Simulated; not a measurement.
Level of theory: DFT PBE, scalar-relativistic, plane waves, PAW. All cells share a 420 eV cutoff and Γ-centred k meshes spaced at most about 0.3 Å⁻¹ (about 0.25 or finer for metals, 2π included). No spin polarisation.

All energies are static (0 K, no zero-point motion).

Two relaxed structures of Ag3BiAs:

A.

```
Ag Bi As
1.0
     5.70639    0.00000    0.00000
    -2.85319    4.94188    0.00000
     0.00000    0.00000    7.72353
Ag Bi As
6 2 2
Cartesian
  -1.7562 3.0419 6.5506
  1.0970 1.9000 6.5506
  3.5125 0.0000 6.5506
  1.7562 3.0419 1.1729
  -1.0970 1.9000 1.1729
  2.1939 0.0000 1.1729
  2.8532 1.6473 3.8618
  0.0000 3.2946 3.8618
  0.0000 0.0000 2.5962
  0.0000 0.0000 5.1273
```

B.

```
Ag Bi As
1.0
    -2.22647    2.22647    5.88684
     2.22647   -2.22647    5.88684
     2.22647    2.22647   -5.88684
Ag Bi As
3 1 1
Direct
  0.74438 0.24438 0.50000
  0.24438 0.74438 0.50000
  0.58389 0.58389 0.00000
  0.06623 0.06623 0.00000
  0.36111 0.36111 0.00000
```

Question: Which form is favoured at zero pressure, and by what margin per atom?

Answer: B is lower, by 56 meV/atom. A has space group P-31m (No. 162), 21.8 Å³/atom and no gap on its mesh; B has space group I4mm (No. 107), 23.3 Å³/atom and no gap. Counting Ag or Bi atoms around As (for each partner element, those within 1.25 times its shortest distance or 1.15 times the sum of covalent radii, where it is the nearest in units of that sum or under 1.3), A has As 3 and B has As 5. A holds As–As pairs (shortest 2.53 Å); in B the shortest As–As distance is 4.45 Å. The lower one is the more open, so pressure narrows the difference. Even the lower one lies +0.11 eV/atom against the reference forms of the elements (uncorrected), so neither is stable at this level. In A, Ag has 1 As at 2.62 Å, 1 Ag at 2.69 Å, 6 Ag at 3.07–3.21 Å and 2 Bi at 3.22 Å; around Bi lie 6 Ag at 3.22 Å, 3 Bi at 3.29 Å and 6 As at 3.53 Å; As has 1 As at 2.53 Å, 3 Ag at 2.62 Å and 6 Bi at 3.53 Å. In B, Ag on a site of symmetry 2mm has 2 As at 2.62 Å, 2 Ag at 2.92 Å, 2 Bi at 3.06 Å and 4 Ag at 3.15 Å; Bi is surrounded by 8 Ag at 3.06–3.16 Å and 1 As at 3.47 Å; As has 5 Ag at 2.62 Å and 1 Bi at 3.47 Å; 1 more site not described. Both come from invented guesses.

Spin–orbit coupling, which can matter for Bi, is left out. Cells relaxed within their symmetry can be saddle points.
